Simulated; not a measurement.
A relaxation computed with an electronic-structure code, from input to last step.

```yaml
crystal:
  lattice:
    - [0.0, 3.9475936141, 3.9475936141]
    - [3.9475936141, 0.0, 3.9475936141]
    - [3.9475936141, 3.9475936141, 0.0]
  atoms:
    - { symbol: Sr, position: [0.25, 0.25, 0.25] }
    - { symbol: Sr, position: [0.75, 0.75, 0.75] }
    - { symbol: Zn, position: [0.5, 0.5, 0.5] }
    - { symbol: Re, position: [0.0, 0.0, 0.0], spin: 0.4 }
    - { symbol: O, position: [0.7658, 0.2342, 0.2342] }
    - { symbol: O, position: [0.2342, 0.7658, 0.2342] }
    - { symbol: O, position: [0.2342, 0.7658, 0.7658] }
    - { symbol: O, position: [0.7658, 0.2342, 0.7658] }
    - { symbol: O, position: [0.2342, 0.2342, 0.7658] }
    - { symbol: O, position: [0.7658, 0.7658, 0.2342] }
basis:
  ecutwfc: 420
kpoints:
  mp_grid: { grid: [4, 4, 4] }
hamiltonian:
  xc: pbe
scf:
  occupations: { method: gaussian, width: 0.1 }
  lower_state_search: "off"
output:
  forces: true
  stress: true
  eigenvalues: true
  populations: true
magnetization:
  spin_polarized: true
relax:
  adjacent_minimum: "off"
  f_tol: 0.04
  max_steps: 70
  cell: { stress_tol: 0.4 }
```

```bash
dft run input.yaml --threads 1 --pin off --max-ram 2560MiB --backend cpu --events-out ev --progress --plain --runs-dir out
```

The calculation used an electronic-structure code, DFT PBE, scalar-relativistic, plane waves, PAW.

Of 4 frames 4 are shown, positions in Å and forces in eV/Å; the SCF threshold varies from step to step. Steps run on the plane waves of an earlier cell, with a Pulay correction in the pressure. The basis is chosen afresh for the last frame, the zero of the energies, and at times for earlier ones too; energy and pressure can step there, also at an unchanged geometry. Here that happened at step 4 (-2 meV/atom, 0.3 GPa); frames between the last choice of the basis and such a step carry an error that grows, as the cell changes, to that size.

```xyz
10
Lattice="0.0000 3.9476 3.9476 3.9476 0.0000 3.9476 3.9476 3.9476 0.0000" Properties=species:S:1:pos:R:3:forces:R:3 pbc="T T T" step=1 free_energy_over_end_meV_per_atom=56.75 pressure_GPa=13.20
Sr    1.9738    1.9738    1.9738    0.0000    0.0000    0.0000
Sr    5.9214    5.9214    5.9214    0.0000    0.0000    0.0000
Zn    3.9476    3.9476    3.9476    0.0000    0.0000    0.0000
Re    0.0000    0.0000    0.0000    0.0000    0.0000    0.0000
O     1.8491    3.9476    3.9476    2.7590    0.0000    0.0000
O     3.9476    1.8491    3.9476    0.0000    2.7590    0.0000
O     6.0461    3.9476    3.9476   -2.7590    0.0000    0.0000
O     3.9476    6.0461    3.9476    0.0000   -2.7590    0.0000
O     3.9476    3.9476    1.8491    0.0000    0.0000    2.7590
O     3.9476    3.9476    6.0461    0.0000    0.0000   -2.7590
10
Lattice="0.0000 4.0090 4.0090 4.0090 0.0000 4.0090 4.0090 4.0090 0.0000" Properties=species:S:1:pos:R:3:forces:R:3 pbc="T T T" step=2 free_energy_over_end_meV_per_atom=3.40 pressure_GPa=-0.68
Sr    2.0045    2.0045    2.0045    0.0000    0.0000    0.0000
Sr    6.0136    6.0136    6.0136    0.0000    0.0000    0.0000
Zn    4.0090    4.0090    4.0090    0.0000    0.0000    0.0000
Re    0.0000    0.0000    0.0000    0.0000    0.0000    0.0000
O     1.9187    4.0090    4.0090    0.2035    0.0000    0.0000
O     4.0090    1.9187    4.0090    0.0000    0.2035    0.0000
O     6.0993    4.0090    4.0090   -0.2035    0.0000    0.0000
O     4.0090    6.0993    4.0090    0.0000   -0.2035    0.0000
O     4.0090    4.0090    1.9187    0.0000    0.0000    0.2035
O     4.0090    4.0090    6.0993    0.0000    0.0000   -0.2035
10
Lattice="0.0000 3.9987 3.9987 3.9987 0.0000 3.9987 3.9987 3.9987 0.0000" Properties=species:S:1:pos:R:3:forces:R:3 pbc="T T T" step=3 free_energy_over_end_meV_per_atom=2.32 pressure_GPa=-0.02
Sr    1.9994    1.9994    1.9994    0.0000    0.0000    0.0000
Sr    5.9981    5.9981    5.9981    0.0000    0.0000    0.0000
Zn    3.9987    3.9987    3.9987    0.0000    0.0000    0.0000
Re    0.0000    0.0000    0.0000    0.0000    0.0000    0.0000
O     1.9210    3.9987    3.9987    0.0215    0.0000    0.0000
O     3.9987    1.9210    3.9987    0.0000    0.0215    0.0000
O     6.0765    3.9987    3.9987   -0.0215    0.0000    0.0000
O     3.9987    6.0765    3.9987    0.0000   -0.0215    0.0000
O     3.9987    3.9987    1.9210    0.0000    0.0000    0.0215
O     3.9987    3.9987    6.0765    0.0000    0.0000   -0.0215
10
Lattice="0.0000 3.9987 3.9987 3.9987 0.0000 3.9987 3.9987 3.9987 0.0000" Properties=species:S:1:pos:R:3:forces:R:3 pbc="T T T" step=4 free_energy_over_end_meV_per_atom=0.00 pressure_GPa=0.28
Sr    1.9994    1.9994    1.9994    0.0000    0.0000    0.0000
Sr    5.9981    5.9981    5.9981    0.0000    0.0000    0.0000
Zn    3.9987    3.9987    3.9987    0.0000    0.0000    0.0000
Re    0.0000    0.0000    0.0000    0.0000    0.0000    0.0000
O     1.9210    3.9987    3.9987    0.0215    0.0000    0.0000
O     3.9987    1.9210    3.9987    0.0000    0.0215    0.0000
O     6.0765    3.9987    3.9987   -0.0215    0.0000    0.0000
O     3.9987    6.0765    3.9987    0.0000   -0.0215    0.0000
O     3.9987    3.9987    1.9210    0.0000    0.0000    0.0215
O     3.9987    3.9987    6.0765    0.0000    0.0000   -0.0215
```

The start puts this composition into another compound's structure type, which needn't suit it. At the end the space group is Fm-3m (tolerance 0.05 Å).

The run took 40 s on 1 thread of Arm Neoverse V1 (shared host), peak memory 0.5 GiB.

The k mesh is coarse. Spin-orbit coupling is left out, which matters for the bands of heavy elements.